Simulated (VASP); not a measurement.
The system is AlAs.

```
CELL_PARAMETERS angstrom
3.54348 0.00000 0.00000
-1.77174 3.06875 0.00000
0.00000 0.00000 5.77588
ATOMIC_POSITIONS crystal
Al 0.00000 0.00000 0.00000
Al 0.00000 0.00000 0.50000
As 0.33333 0.66667 0.25000
As 0.66667 0.33333 0.75000
```

The cell was built by a generator and needn't be a form met in nature.

| Item | Value |
| --- | --- |
| Program | VASP 6.6.1 |
| Task | relaxation of cell and atoms |
| Functional | PBE |
| Potentials or basis | VASP PAW PBE potentials, release 64 (Al, As) |
| Cutoff | 600 eV |
| k mesh | 12 × 12 × 4 |
| Occupations | fermi-dirac, width 0.02 eV |
| Spin | no spin polarisation |

At the start: pressure 20.3 GPa; volume 15.70 Å³/atom.

Task: Where does the relaxation end?

Result: Over 9 steps the energy falls by 160.9 meV/atom and the volume is 18.60 Å³/atom (+18.5 %); space group P6_3/mmc (No. 194, to 0.05 Å).

Step by step:
```csv
step,energy change (eV),largest force (eV/Å),pressure (GPa),volume (Å³)
1,0.0000,0.0000,20.27,62.81
2,-0.4425,0.0000,-6.88,82.65
3,-0.6357,0.0000,-0.08,74.42
4,-0.6415,0.0000,-0.02,74.38
5,-0.6437,0.0000,0.07,74.34
6,-0.6438,0.0000,0.09,74.33
7,-0.6438,0.0000,0.09,74.33
8,-0.6438,0.0000,-0.05,74.45
9,-0.6438,0.0000,0.00,74.41
```

Final structure:
```yaml
crystal:
  lattice:
    - [3.79230, 0.00000, 0.00000]
    - [-1.89615, 3.28423, 0.00000]
    - [0.00000, 0.00000, 5.97421]
  atoms:
    - { symbol: Al, position: [0.00000, 0.00000, 0.00000] }
    - { symbol: Al, position: [0.00000, 0.00000, 0.50000] }
    - { symbol: As, position: [0.33333, 0.66667, 0.25000] }
    - { symbol: As, position: [0.66667, 0.33333, 0.75000] }
```

Caveat: the volume moved by over 15 % at a fixed basis, so the end points are rough.

The PBE cell relaxation behind this (4 atoms in its input) needed 2.3 min of wall time on one MPI rank of Intel Xeon Platinum 8375C (Ice Lake). Command: `mpirun -np 1 vasp_std > vasp.out`. The host was shared, so the time is rough.
